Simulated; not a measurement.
## SnS₂ (3R-MoS2 type) under strain

SnS₂ in the 3R-MoS2-type structure, relaxed with r2SCAN+rVV10 in a PAW code. It is trigonal, R3m (No. 160); conventional cell a = 3.579 Å, c = 18.243 Å, 22.49 Å³ an atom. Sn has 6 S at 2.61 Å; S has 3 Sn at 2.61 Å.

The axes x, y and z are those of this cell:
```yaml
crystal:
  lattice:
    - [1.78954, 1.03319, 6.08114]
    - [-1.78954, 1.03319, 6.08114]
    - [0.00000, -2.06638, 6.08114]
  atoms:
    - { symbol: Sn, position: [0.00000, 0.00000, 0.00000] }
    - { symbol: S, position: [0.42113, 0.42113, 0.42113] }
    - { symbol: S, position: [0.24553, 0.24553, 0.24553] }
```

Unstrained: With r2SCAN the valence top lies at Γ–S₀ (0.53 of the way from Γ) and the conduction bottom at k = (0.206, 0.206, -0.326), 0.774 eV higher; the smallest vertical gap, at Γ, is 1.241 eV. The HSE06 gap is indirect, 1.277 eV (Γ–S₀ (0.53 of the way from Γ) to k = (0.206, 0.206, -0.326)), below the direct gap of 1.628 eV at Γ. Meshes: r2SCAN 8×8×8, HSE06 6×6×6. Strains are changes of length per length. After each strain the atoms were relaxed again with r2SCAN+rVV10 in this cell and within any symmetry left, so distortions that break it or need a larger cell weren't tested; points keep the names that they have in the unstrained zone. Spin-unpolarised throughout. Whether this structure exists isn't addressed.

Changes of the least gap in eV (an overlap counts as a negative gap):
```
                                                       strain  volume change (%)  space group  r2SCAN   HSE06
                            isotropic -0.34 % on every length               -1.0          R3m  +0.003  +0.001
epitaxial -0.35 % in the xy plane, free normal strain +0.17 %               -0.5          R3m  +0.034       –
```

Isotropic -0.34 % on every length. HSE06: the gap goes from 1.277 to 1.278 eV (+0.001 eV).

Epitaxial -0.35 % in the xy plane, free normal strain +0.17 %. r2SCAN: the gap goes from 0.774 to 0.808 eV (+0.034 eV).

Spin-orbit coupling is left out.

Where an edge lies off the special points, it is a point of the mesh or the k point where a search put PBE's edge or least direct gap, reused for the other functionals, whose own edges may lie a little apart.

Coordinates of k points refer to the reciprocal vectors of the primitive cell of the runs.

Run times: 9 timed runs behind this (inputs of 3 atoms) took 5.1 s to 3.1 min of wall time each (median 24 s), on 2 to 4 threads of Arm Neoverse V1 or Arm Neoverse V2. Of these: PBE band structure, 5.1 s on 2 threads; r2SCAN single point (3 runs), 6.6 to 9.7 s each on 2 to 4 threads; r2SCAN+rVV10 relaxation, 78 s on 2 threads; HSE06 single point (2 runs), 1.8 to 3.1 min each on 2 to 4 threads. Launch command of the longest: `dft run input.yaml --threads 2 --pin off --max-ram 2211MiB --backend cpu --events-out ev --progress --plain --runs-dir out`. This isn't a like-for-like benchmark. The hosts were shared, and the program was a development build.
